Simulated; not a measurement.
## Photoemission of Si(111) with SH on 75 % of the top atoms and H on the rest

What would XPS and angle-resolved spectra of Si(111) with SH on 75 % of the top atoms and H on the rest look like?

Method: DFT, PBE, plane-wave PAW, scalar-relativistic; PAW set soft_1.

## Step 1: The starting structure

The cell holds 35 atoms: 8 H, 3 S and 24 Si. Its edges and angles: a = 7.679 Å, b = 7.679 Å, c = 24.924 Å, α = 90.0°, β = 90.0°, γ = 60.0°. It derives from Si. How the cell was made: terminated face; group: SH; share of top atoms: 0.75; rest: H; oxygen in back bonds: 0; lower face: H. Regions: ad, 7 atoms (3 S and 4 H); L1, 4 atoms (4 Si); L2, 4 atoms (4 Si); L3, 4 atoms (4 Si); mid, 4 atoms (4 Si); rest, 12 atoms (8 Si and 4 H). Vacuum lies along c.

## Step 2: Relaxing the atoms

The cut or typed positions aren't at rest, and spectra shift with geometry, so the relaxation comes first. 12 atoms are held to stand for the bulk. A dipole correction cancels the field between unlike faces.

File input.yaml:

```yaml
crystal:
  lattice:
    - [7.6791796437, 0.0, 0.0]
    - [3.8395898218, 6.6503646517, 0.0]
    - [0.0, 0.0, 24.9237769138]
  atoms:
    - { symbol: H, position: [0.169288916, 0.0, 0.719143691] }
    - { symbol: H, position: [0.669288916, 0.0, 0.719143691] }
    - { symbol: H, position: [0.169288916, 0.5, 0.719143691] }
    - { symbol: S, position: [0.0, 0.0, 0.707106992] }
    - { symbol: S, position: [0.5, 0.0, 0.707106992] }
    - { symbol: S, position: [0.0, 0.5, 0.707106992] }
    - { symbol: H, position: [0.5, 0.5, 0.677416468] }
    - { symbol: Si, position: [0.0, 0.0, 0.622448876] }
    - { symbol: Si, position: [0.5, 0.0, 0.622448876] }
    - { symbol: Si, position: [0.0, 0.5, 0.622448876] }
    - { symbol: Si, position: [0.5, 0.5, 0.622448876] }
    - { symbol: Si, position: [0.833333333, 0.333333333, 0.591002879] }
    - { symbol: Si, position: [0.333333333, 0.333333333, 0.591002879] }
    - { symbol: Si, position: [0.833333333, 0.833333333, 0.591002879] }
    - { symbol: Si, position: [0.333333333, 0.833333333, 0.591002879] }
    - { symbol: Si, position: [0.833333333, 0.333333333, 0.496664891] }
    - { symbol: Si, position: [0.333333333, 0.333333333, 0.496664891] }
    - { symbol: Si, position: [0.833333333, 0.833333333, 0.496664891] }
    - { symbol: Si, position: [0.333333333, 0.833333333, 0.496664891] }
    - { symbol: Si, position: [0.166666667, 0.166666667, 0.465218895] }
    - { symbol: Si, position: [0.666666667, 0.166666667, 0.465218895] }
    - { symbol: Si, position: [0.166666667, 0.666666667, 0.465218895] }
    - { symbol: Si, position: [0.666666667, 0.666666667, 0.465218895] }
    - { symbol: Si, position: [0.166666667, 0.166666667, 0.370880907] }
    - { symbol: Si, position: [0.666666667, 0.166666667, 0.370880907] }
    - { symbol: Si, position: [0.166666667, 0.666666667, 0.370880907] }
    - { symbol: Si, position: [0.666666667, 0.666666667, 0.370880907] }
    - { symbol: Si, position: [0.0, 0.0, 0.339434911] }
    - { symbol: Si, position: [0.5, 0.0, 0.339434911] }
    - { symbol: Si, position: [0.0, 0.5, 0.339434911] }
    - { symbol: Si, position: [0.5, 0.5, 0.339434911] }
    - { symbol: H, position: [0.0, 0.0, 0.280856309] }
    - { symbol: H, position: [0.5, 0.0, 0.280856309] }
    - { symbol: H, position: [0.0, 0.5, 0.280856309] }
    - { symbol: H, position: [0.5, 0.5, 0.280856309] }
kpoints:
  mp_grid: { grid: [3, 3, 1] }
scf:
  occupations: { method: fermi_dirac, width: 0.02 }
  n_extra_bands: 25
hamiltonian:
  xc: pbe
  pseudopotentials: { kind: paw, paw: { folder: soft_1 } }
output:
  forces: true
  write_potential: true
  volumetric_format: []
efield:
  axis: 3
  dipole_correction: true
relax:
  f_tol: 0.03
  max_steps: 70
  constraints: [{ sites: [23, 24, 25, 26, 27, 28, 29, 30, 31, 32, 33, 34] }]
```

On the command line:

```sh
$ dft run input.yaml --threads 4 --pin off --max-ram 11264MiB --backend cpu --events-out ev --progress --plain --runs-dir out
```

Numbers of over 12 decimals in the logs are rounded to 6 here.

What it wrote:

```text
scf.n_extra_bands = 25 over 61 filled bands (N_el = 122.0): the run solves 86 bands
Engine: dft, aarch64-unknown-linux-gnu
Pseudopotentials: kind: paw
Pseudopotential: H, paw, valence charge 1, recommended cutoff 420 eV (normal), soft_1/H.paw
Pseudopotential: S, paw, valence charge 6, recommended cutoff 420 eV (normal), soft_1/S.paw
Pseudopotential: Si, paw, valence charge 4, recommended cutoff 420 eV (normal), soft_1/Si.paw
Functional definition: PBE
  parameter kappa = 0.804
  parameter beta = 0.066725
  exchange = pbe_x(kappa = kappa, mu = beta*pi^2/3)
  correlation = pbe_c(beta = beta)
Crystal: 35 atoms, lattice volume = 1272.841 Å³
Basis set: ecut = 420 eV, 24809 PW (Γ), exchange–correlation on 108×108×360 points (8 copies of the dense FFT grid, shifted against one another)
Bands: 86, of which v1, the nominal top of the filled ones, is band 61 counted from 1 (60 counted from 0)
Symmetry: 1 space group operations
Space group: P1 (ITA 1), of the structure as read, at distance tolerance 1.1e-4 Å
k-points: 5 of 9 (time reversal used)
Non-local potential: H, projectors of the file, l = 0: 2, l = 1: 1
Non-local potential: S, projectors of the file, l = 0: 2, l = 1: 2, l = 2: 1
Non-local potential: Si, projectors of the file, l = 0: 2, l = 1: 2, l = 2: 1
PAW form: soft (Blöchl's): semilocal exchange-correlation on the pseudo side does not see the compensation charge
PAW one-centre angular grid: H, 110 points (default); XC on 64 Gauss nodes
PAW one-centre angular grid: S, 110 points (default); XC on 64 Gauss nodes
PAW one-centre angular grid: Si, 110 points (default); XC on 64 Gauss nodes
Initial density: superposition of atomic densities (neutral atoms: chi_scale 0, normalization atom)
Initial wavefunctions: pseudopotential atomic-orbital guess
Functional: x = pbe(κ = 0.804, μ = 0.219515), c = pbe(β = 0.066725)
SCF iter   1: F=—  HF=-18097.918603 eV  |F-HF|=—  |Δ(HF+E_count)|=         —  Δρ=3.88e-2  dr2=1.71e1  ethr=3.10e-3  p=0.000 e·Å  D=3.48e-7 V/Å  ΔV_dip=-0.00 eV  dr2_dipole=1.64e-2  V_vac-E_F(+/−)=6.23/6.23 eV  ⟨swp⟩=10.6  Hψ=2887  notcnv=0  defer=16
efield: sawtooth ramp at fractional position 0.9500 (placed from the atoms, in the widest stretch of the axis that holds none; the zero of the levels goes with the place), width 0.1000; the density the first Hamiltonian is built on has a dipole p = 0.000 e·Å; the dipole correction subtracts the counter field D = 3.48e-7 V/Å, which shifts the + side's vacuum level by -0.00 eV against the − side's; the planar-averaged density in the ramp window peaks in size at 1.1e-6 e/Å³
preconditioner: auto → Resta (q_TF=auto, 1.846 Å⁻¹)  ε∞=2.9  [insulator: Δε(μ)=1.197 eV  Ē_g=8.447 eV  σ=0.020 eV  W_gap=1.00  n_scr=134 (ndim 8)  ℏωp=11.5 eV  f_vac=0.456  D(μ)=0.00/eV (n_scr^D=0)  ε∞_Penn≈2.9  vacuum switching on, ρ_ref=5.2e-3 e/Å³]
SCF iter   2: F=—  HF=-18094.238681 eV  |F-HF|=—  |Δ(HF+E_count)|=    3.68e0  Δρ=1.95e-2  dr2=4.55e0  ethr=3.10e-3  p=0.076 e·Å  D=1.08e-2 V/Å  ΔV_dip=-0.27 eV  dr2_dipole=8.54e-3  V_vac-E_F(+/−)=5.35/5.62 eV  ⟨swp⟩=3.0  Hψ=764  notcnv=0  defer=88
SCF iter   3: F=—  HF=-18093.156825 eV  |F-HF|=—  |Δ(HF+E_count)|=    1.08e0  Δρ=2.25e-3  dr2=4.24e-1  ethr=3.10e-3  p=-0.178 e·Å  D=-2.53e-2 V/Å  ΔV_dip=0.63 eV  dr2_dipole=1.08e-1  V_vac-E_F(+/−)=4.51/3.88 eV  ⟨swp⟩=3.4  Hψ=796  notcnv=0  defer=80
SCF iter   4: F=—  HF=-18093.121398 eV  |F-HF|=—  |Δ(HF+E_count)|=   3.54e-2  Δρ=1.27e-3  dr2=7.07e-2  ethr=3.47e-4  p=0.012 e·Å  D=1.72e-3 V/Å  ΔV_dip=-0.04 eV  dr2_dipole=3.65e-2  V_vac-E_F(+/−)=4.35/4.39 eV  ⟨swp⟩=3.6  Hψ=591  notcnv=0  defer=86
SCF iter   5: F=—  HF=-18093.125103 eV  |F-HF|=—  |Δ(HF+E_count)|=   3.71e-3  Δρ=6.24e-4  dr2=2.04e-2  ethr=5.79e-5  p=-0.089 e·Å  D=-1.26e-2 V/Å  ΔV_dip=0.31 eV  dr2_dipole=2.06e-3  V_vac-E_F(+/−)=4.49/4.17 eV  ⟨swp⟩=4.6  Hψ=695  notcnv=0  defer=86
SCF iter   6: F=—  HF=-18093.124741 eV  |F-HF|=—  |Δ(HF+E_count)|=   3.62e-4  Δρ=2.35e-4  dr2=1.03e-3  ethr=1.68e-5  p=-0.076 e·Å  D=-1.08e-2 V/Å  ΔV_dip=0.27 eV  dr2_dipole=6.04e-7  V_vac-E_F(+/−)=4.40/4.13 eV  ⟨swp⟩=3.0  Hψ=572  notcnv=0  defer=86
SCF iter   7: F=—  HF=-18093.125417 eV  |F-HF|=—  |Δ(HF+E_count)|=   6.76e-4  Δρ=7.39e-5  dr2=1.03e-4  ethr=8.46e-7  p=-0.079 e·Å  D=-1.12e-2 V/Å  ΔV_dip=0.28 eV  dr2_dipole=1.90e-6  V_vac-E_F(+/−)=4.39/4.11 eV  ⟨swp⟩=2.0  Hψ=620  notcnv=0  defer=86
SCF iter   8: F=—  HF=-18093.125518 eV  |F-HF|=—  |Δ(HF+E_count)|=   1.02e-4  Δρ=1.80e-5  dr2=5.76e-6  ethr=8.48e-8  p=-0.079 e·Å  D=-1.12e-2 V/Å  ΔV_dip=0.28 eV  dr2_dipole=1.07e-7  V_vac-E_F(+/−)=4.38/4.10 eV  ⟨swp⟩=2.0  Hψ=629  notcnv=0  defer=86
SCF iter   9: F=-18093.125523 eV  HF=-18093.125523 eV  |F-HF|=1.24e-7  |Δ(HF+E_count)|=   4.46e-6  Δρ=5.14e-6  dr2=5.22e-7  ethr=4.72e-9  p=-0.079 e·Å  D=-1.12e-2 V/Å  ΔV_dip=0.28 eV  dr2_dipole=1.52e-8  V_vac-E_F(+/−)=4.38/4.10 eV  ⟨swp⟩=13.0  Hψ=3661  notcnv=0
SCF 1 converged in 9 iterations: F = -18093.125523 eV  dr2 = 5.22e-7
  greatest PAW one-centre occupation: 0.858 electrons in one spin orbital (limit 2), on the S atom at site 5 (counted from 0), in its partial waves of l = 0
relax step   1: F+E_penalty+E_count = -18093.12552281 eV  Δ(F+E_penalty+E_count) = +0.000e0 eV  max|allowed force component| = 2.869e0 eV/Å  Δτ_max = 0.0000 Å  (9 SCF iters, dr2 threshold 2.25e-5 eV, accepted)
Initial density: handed on by an earlier stage of this run
Initial wavefunctions: those handed on with the density
iter 1 solved again at ethr=1.59e-4 eV; its pass at ethr=3.10e-3 eV (dr2=1.94e-1 eV) is discarded
SCF iter   1: F=—  HF=-18093.468679 eV  |F-HF|=—  |Δ(HF+E_count)|=         —  Δρ=5.26e-3  dr2=1.97e-1  ethr=1.59e-4  p=-0.079 e·Å  D=-1.12e-2 V/Å  ΔV_dip=0.28 eV  dr2_dipole=1.91e-3  V_vac-E_F(+/−)=4.37/4.09 eV  ⟨swp⟩=2.4  Hψ=1800  notcnv=0  defer=84
efield: sawtooth ramp at fractional position 0.9500 (handed on by an earlier solve), width 0.1000; the density the first Hamiltonian is built on has a dipole p = -0.079 e·Å; the dipole correction subtracts the counter field D = -1.12e-2 V/Å, which shifts the + side's vacuum level by +0.28 eV against the − side's; the planar-averaged density in the ramp window peaks in size at 1.8e-6 e/Å³
preconditioner: auto → Resta (q_TF=auto, 1.846 Å⁻¹)  ε∞=3.0  [insulator: Δε(μ)=0.932 eV  Ē_g=8.190 eV  σ=0.020 eV  W_gap=1.00  n_scr=134 (ndim 8)  ℏωp=11.5 eV  f_vac=0.477  D(μ)=0.00/eV (n_scr^D=0)  ε∞_Penn≈3.0  vacuum switching on, ρ_ref=4.9e-3 e/Å³]
[...]
SCF iter   4: F=—  HF=-18093.775378 eV  |F-HF|=—  |Δ(HF+E_count)|=   4.43e-7  Δρ=2.04e-6  dr2=4.16e-7  ethr=5.33e-10  p=-0.152 e·Å  D=-2.17e-2 V/Å  ΔV_dip=0.54 eV  dr2_dipole=2.36e-7  V_vac-E_F(+/−)=4.64/4.10 eV  ⟨swp⟩=2.0  Hψ=630  notcnv=0  defer=84
SCF iter   5: F=-18093.775378 eV  HF=-18093.775378 eV  |F-HF|=4.00e-11  |Δ(HF+E_count)|=   2.25e-8  Δρ=6.12e-7  dr2=8.79e-9  ethr=8.20e-11  p=-0.152 e·Å  D=-2.16e-2 V/Å  ΔV_dip=0.54 eV  dr2_dipole=1.43e-9  V_vac-E_F(+/−)=4.64/4.11 eV  ⟨swp⟩=9.0  Hψ=3245  notcnv=0
SCF 16 converged in 5 iterations: F = -18093.775378 eV  dr2 = 8.79e-9
relax step  16: F+E_penalty+E_count = -18093.77537751 eV  Δ(F+E_penalty+E_count) = -5.147e-6 eV  max|allowed force component| = 2.119e-2 eV/Å  Δτ_max = 0.0000 Å  (5 SCF iters, accepted)
NSCF: frozen V_eff on 5 k-points
the band table was solved once a step of the walk had ended and its energy, with any forces and stress, was formed, with the checks that follow a solve (3184 applications of the Hamiltonian). They found nothing against the state; the energy, forces and stress were not computed again (output.eigenvalues in the input reference)
WARN: The output density's exchange-correlation potential varies sharply where the density is thin. Do not read a vacuum level from v_tot or v_xc, or from such a field of the output density. On a cell that repeats whose density bears no net charge and no dipole along the vacuum's axis use v_es (v_loc + v_h of the components); under efield.dipole_correction with no amplitude use v_es + v_field, which holds any externa [...]
SCF converged after 5 iterations
Free energy (F): -18093.775378 eV
Harris-Foulkes:  -18093.775378 eV  (|F-HF|=4.00e-11)
Internal energy: -18093.775378 eV  (E = F + TS)
E sigma→0 (E₀):  -18093.775378 eV
Fermi energy:    0.418719 eV
Dipole field:    D = -0.021658 V/Å  (p = -0.152348 e·Å, saw-weighted, corrected)
Work function:   Φ+ = 4.6447 eV   Φ− = 4.1049 eV
Levels:          The Fermi level and band energies are counted from a zero that moves with the ramp; work functions are not
--- Per-component energies (eV) ---
  E_band       = -648.479058
  E_kinetic    = 1396.507181
  E_local      = -31811.000520  (includes V_loc(G=0)·N_el)
  E_nonlocal   = 655.731288
  E_hartree    = 15331.307693
  E_xc         = -1688.218924
  E_vxc        = -1479.211753  (∫ρ·V_xc dr)
  E_paw        = -14109.047948  (= ΣΔE_a)
  E_vpaw       = -74.203408  (= ΣTr[D̂ρ^β])
  E_aug_tail   = -0.006842  (compensation charges beyond the density's cutoff)
  E_efield     = 0.001650  (sawtooth field / dipole correction)
  E_vefield    = 1.087676  (∫n·V_field dr)
  E_ewald      = 12130.951045
  E_smearing   = -0.000000  (= −TS)
  E_closure    = 0.000000  (closes the sum)
  Σ components = -18093.775378   (vs F -18093.775378, Δ=0.00e0)
--- Forces (eV/Å), atoms counted from 1 ---
  atom   1  H      0.00332288     0.00184755     0.00525385
  atom   2  H      0.00204921     0.00081418     0.00483206
  atom   3  H      0.00958235    -0.00860040     0.00562561
  atom   4  S     -0.00264856    -0.00670969    -0.01157399
  atom   5  S      0.00643966    -0.00289598    -0.00251832
  atom   6  S     -0.00495532     0.00455233     0.02119033
  atom   7  H      0.00346783    -0.00387451    -0.00194978
  atom   8  Si    -0.00295278    -0.00517406     0.00449093
  atom   9  Si    -0.00714417     0.00024055    -0.00469914
  atom  10  Si     0.00034359     0.01818012    -0.01767558
  atom  11  Si    -0.00516107     0.00551198    -0.00062650
  atom  12  Si     0.00272259    -0.00652493    -0.00176357
  atom  13  Si     0.00221141    -0.00311318     0.00187092
  atom  14  Si    -0.00006175    -0.00897296    -0.00407515
  atom  15  Si     0.00046751     0.00341397    -0.00323282
  atom  16  Si    -0.00024947     0.00812617     0.00055487
  atom  17  Si    -0.00154357     0.00683788    -0.00525340
  atom  18  Si    -0.00949936     0.01137094     0.00025381
  atom  19  Si    -0.00982188    -0.00279112     0.00083015
  atom  20  Si     0.00098818    -0.00294325     0.00396037
  atom  21  Si     0.00115679    -0.00650802    -0.00095998
  atom  22  Si     0.00409375     0.00124335     0.00392963
  atom  23  Si     0.00046523     0.00123512    -0.00077472
  atom  24  Si    -0.00023687    -0.00561848    -0.08013658
  atom  25  Si    -0.00095256    -0.01539928    -0.07791528
  atom  26  Si     0.00786569     0.00842606    -0.07614248
  atom  27  Si    -0.00001302     0.00715924    -0.06748307
  atom  28  Si    -0.00167715    -0.00075604     0.84401388
  atom  29  Si     0.00298752     0.00044959     0.84428452
  atom  30  Si    -0.00176597    -0.00052473     0.85473467
  atom  31  Si    -0.00185986     0.00283155     0.85230111
  atom  32  H      0.00101741     0.00062148    -0.77339959
  atom  33  H     -0.00163550    -0.00025558    -0.77341818
  atom  34  H      0.00150577     0.00052213    -0.77209193
  atom  35  H      0.00146134    -0.00271498    -0.77239650
  max |Σ_I F_I| component: 4.02e-5 eV/Å
--- Band table (eV; the first three rows and the last of 5) ---
  k-point 0: bands = [... 57 lower, -0.5345, -0.5173, -0.1200, -0.1069, 0.9565, 0.9582, 0.9593, 1.4874, ... 21 higher]
  k-point 1: bands = [... 57 lower, -1.2791, -1.0536, -0.9295, -0.4840, 1.1056, 1.6814, 1.8011, 1.8164, ... 21 higher]
  k-point 2: bands = [... 57 lower, -1.2763, -1.0623, -0.9396, -0.4934, 1.1011, 1.6810, 1.7999, 1.8248, ... 21 higher]
  k-point 4: bands = [... 57 lower, -1.5020, -1.3183, -1.1922, -1.1590, 2.0453, 2.2616, 2.3268, 2.4337, ... 21 higher]
--- Relaxed structure (16 steps of the walk, 16 accepted, 0 SCFs on fresh bases) ---
  F+E_penalty+E_count = -18093.77537751 eV   max|allowed force component| = 2.119e-2 eV/Å
  atoms:
    - { symbol: H, position: [-0.040545, 0.196350, 0.715652] }
    - { symbol: H, position: [0.646996, 0.031401, 0.717243] }
    - { symbol: H, position: [0.192481, 0.335084, 0.715272] }
    - { symbol: S, position: [-0.016925, 0.00822105, 0.711827] }
    - { symbol: S, position: [0.495755, -0.012284, 0.711304] }
    - { symbol: S, position: [0.00675335, 0.503689, 0.711557] }
    - { symbol: H, position: [0.499424, 0.499872, 0.684398] }
    - { symbol: Si, position: [-0.00322645, 0.00236016, 0.624251] }
    - { symbol: Si, position: [0.499948, -0.000531327, 0.623986] }
    - { symbol: Si, position: [0.00219673, 0.497399, 0.624128] }
    - { symbol: Si, position: [0.499066, 0.501033, 0.624227] }
    - { symbol: Si, position: [0.831280, 0.334856, 0.592266] }
    - { symbol: Si, position: [0.334741, 0.333142, 0.592230] }
    - { symbol: Si, position: [0.833838, 0.831441, 0.592815] }
    - { symbol: Si, position: [0.331270, 0.834154, 0.592952] }
    - { symbol: Si, position: [0.833564, 0.332990, 0.497495] }
    - { symbol: Si, position: [0.333771, 0.332877, 0.497489] }
    - { symbol: Si, position: [0.834480, 0.832340, 0.497750] }
    - { symbol: Si, position: [0.333546, 0.833774, 0.497929] }
    - { symbol: Si, position: [0.166833, 0.166551, 0.465558] }
    - { symbol: Si, position: [0.667211, 0.165942, 0.465593] }
    - { symbol: Si, position: [0.167635, 0.666398, 0.465599] }
    - { symbol: Si, position: [0.666825, 0.666581, 0.465647] }
    - { symbol: Si, position: [0.166667, 0.166666667, 0.370881] }
    - { symbol: Si, position: [0.666667, 0.166666667, 0.370881] }
    - { symbol: Si, position: [0.166666667, 0.666666667, 0.370881] }
    - { symbol: Si, position: [0.666666667, 0.666666667, 0.370881] }
    - { symbol: Si, position: [0.0, 0.0, 0.339435] }
    - { symbol: Si, position: [0.5, 0.0, 0.339435] }
    - { symbol: Si, position: [0.0, 0.5, 0.339435] }
    - { symbol: Si, position: [0.5, 0.5, 0.339435] }
    - { symbol: H, position: [0.0, 0.0, 0.280856309] }
    - { symbol: H, position: [0.5, 0.0, 0.280856309] }
    - { symbol: H, position: [0.0, 0.5, 0.280856309] }
    - { symbol: H, position: [0.5, 0.5, 0.280856309] }
```

It took 4.1 min on 4 threads of Arm Neoverse V1, shared host; peak memory 2.4 GiB.

The steps of the relaxation:

```csv
step,energy less that of the first step (eV),largest force component (eV/Å)
1,0.0000,2.8686
2,-0.3223,1.0996
3,-0.4240,0.6957
4,-0.4747,0.4425
5,-0.5045,0.4161
6,-0.5187,0.2092
7,-0.5390,0.0674
8,-0.5503,0.4977
9,-0.5648,0.5919
10,-0.5855,0.5173
11,-0.6155,0.2359
12,-0.6288,0.0915
13,-0.6421,0.2004
14,-0.6434,0.2543
15,-0.6498,0.0206
16,-0.6499,0.0212
```

The atoms that moved most (Å):

```
atom      dx      dy      dz  length
  H1  -0.857   1.306  -0.087   1.565
  H3  -0.455  -1.097  -0.097   1.191
  H2  -0.051   0.209  -0.047   0.220
  H7  -0.005  -0.001   0.174   0.174
  S4  -0.098   0.055   0.118   0.163
  S5  -0.080  -0.082   0.105   0.155
  S6   0.066   0.025   0.111   0.131
Si15  -0.013   0.005   0.049   0.050
```

This step gave:

```yaml
free_energy: -18093.7754 eV
fermi_energy: 0.4187 eV
symmetry_operations: 1
gap_on_the_k_mesh: 1.063 eV
ionisation_potential_upper_face: 5.17 eV
upper_vacuum_level_less_the_lowest_empty_level_kohn_sham_affinity: 4.107 eV
ionisation_potential_lower_face: 4.631 eV
```

The relaxation ends 19 meV an atom lower, with a largest force component of 0.021 eV/Å on the free atoms.

(Continued in part 2 of 4.)

[Logs are printed without paths, hosts, clocks, repeated set-up lines and the standing remarks that a program may print on its own settings, such as how far it seeks lower states.]

[Hosts, paths, dates, database ids (printed as entryN), source tags and the programs' standing remarks are cut or masked in the printed files.]

[Maps of the electrostatic potential energy from the program leave out the sawtooth potential of an applied field or a dipole correction, so their vacuum need not be flat; work functions include it.]
